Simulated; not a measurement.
# InGa2N3: the band gap up the ladder of functionals

The task here is to estimate one member of a computed series from the others.

Program: an electronic-structure code. PAW datasets, plane waves. Simulation only: spin-unpolarised, and no claim that this is the phase found in nature.

**Starting point**

The cell was relaxed beforehand with r2SCAN.

The symmetry is I-4m2 (No. 119, tetragonal); a = 3.285 Å, c = 14.095 Å in the conventional setting, 12.67 Å³ an atom. Near Ga stand 4 N at 1.96–1.97 Å; near N stand 4 Ga at 1.97 Å; near N stand 2 Ga at 1.96 Å and 2 In at 2.14 Å; near In stand 4 N at 2.14 Å.

As a file:

```cif
data_structure
_symmetry_space_group_name_H-M 'I-4m2'
_symmetry_Int_Tables_number 119
_cell_length_a 3.2846
_cell_length_b 3.2846
_cell_length_c 14.0955
_cell_angle_alpha 90.000
_cell_angle_beta 90.000
_cell_angle_gamma 90.000
_cell_volume 152.07
loop_
_atom_site_label
_atom_site_type_symbol
_atom_site_symmetry_multiplicity
_atom_site_Wyckoff_symbol
_atom_site_fract_x
_atom_site_fract_y
_atom_site_fract_z
_atom_site_occupancy
Ga1 Ga 4 e 0.50000 0.50000 0.32694 1
N1 N 2 d 0.50000 0.00000 0.25000 1
N2 N 4 f 0.00000 0.50000 0.09686 1
In1 In 2 b 0.50000 0.50000 0.00000 1
```

Set-up of the first run:

Input file input.yaml:

```yaml
crystal:
  lattice:
    - [-1.6423205985, 1.6423205985, 7.0477340154]
    - [1.6423205985, -1.6423205985, 7.0477340154]
    - [1.6423205985, 1.6423205985, -7.0477340154]
  atoms:
    - { symbol: Ga, position: [0.8269440996, 0.8269440996, 0.0] }
    - { symbol: "N", position: [0.25, 0.75, 0.5] }
    - { symbol: Ga, position: [0.1730559004, 0.1730559004, 0.0] }
    - { symbol: "N", position: [0.5968631426, 0.0968631426, 0.5] }
    - { symbol: In, position: [0.5, 0.5, 0.0] }
    - { symbol: "N", position: [0.9031368574, 0.4031368574, 0.5] }
kpoints:
  mp_grid: { grid: [10, 10, 10] }
  band_path:
    path:
      - [[0.0, 0.0, 0.0], [-1.654775451004e-17, 1.654775451004e-17, 0.5], [0.25, 0.25, 0.25], [-2.98131674838e-17, 0.5, 2.98131674838e-17], [0.0, 0.0, 0.0], [0.5, 0.5, -0.5], [0.2635755326358, 0.7364244673642, -0.2635755326358]]
      - [[-0.2635755326358, 0.2635755326358, 0.2635755326358], [0.0, 0.0, 0.0]]
      - [[-1.654775451004e-17, 1.654775451004e-17, 0.5], [-0.02715106527152, 0.02715106527152, 0.5]]
      - [[0.5, 0.5, -0.02715106527152], [0.5, 0.5, -0.5]]
    npoints: 10
hamiltonian:
  xc: pbe
scf:
  occupations: { method: fermi_dirac, width: 0.02 }
  n_extra_bands: 5
output:
  forces: true
  stress: true
  eigenvalues: true
```

Launch:

```
> dft run input.yaml --threads 4 --pin off --max-ram 6451MiB --backend cpu --events-out ev --progress --plain --runs-dir out
```

Steps of the session up to this table: PBE bands along the symmetry lines; Single point with r2SCAN; HSE06 at the same geometry; PBE+SOC; PBE0.

One table of the session follows, with a row left open; its other results are not shown here.

```
  level  gap (eV)
    PBE      0.69
 r2SCAN         ?
  HSE06      1.79
PBE+SOC      0.69
   PBE0      2.44
```

Q: Estimate the row for r2SCAN from the others.

As computed: gap (eV): 1.03. In the column «gap (eV)» it lies between PBE+SOC (0.69) and HSE06 (1.79).

Meshes: PBE 10×10×10, r2SCAN 10×10×10, HSE06 6×6×6, PBE+SOC 10×10×10, PBE0 6×6×6

The gap runs from 0.69 eV (PBE+SOC) to 2.44 eV (PBE0). Against HSE06, PBE is short by 1.10 eV, at 39 % of it, and r2SCAN 58 %. PBE0 lies 0.65 eV above HSE06, which differs from it by screening the long-range exchange.

To keep in mind: Warnings in the runs' records: stress scf threshold loose, stress exchange threshold loose.

Run times: 5 timed runs behind this (inputs of 6 atoms) took 9.5 s to 3.9 min of wall time each (median 51 s), on 4 threads of Arm Neoverse V1. For example: PBE band structure, 9.5 s; r2SCAN single point, 18 s; HSE06 single point, 3.7 min; PBE0 single point, 3.9 min. The times give a sense of scale, and aren't a controlled comparison. The hosts were shared, and the program was a development build.
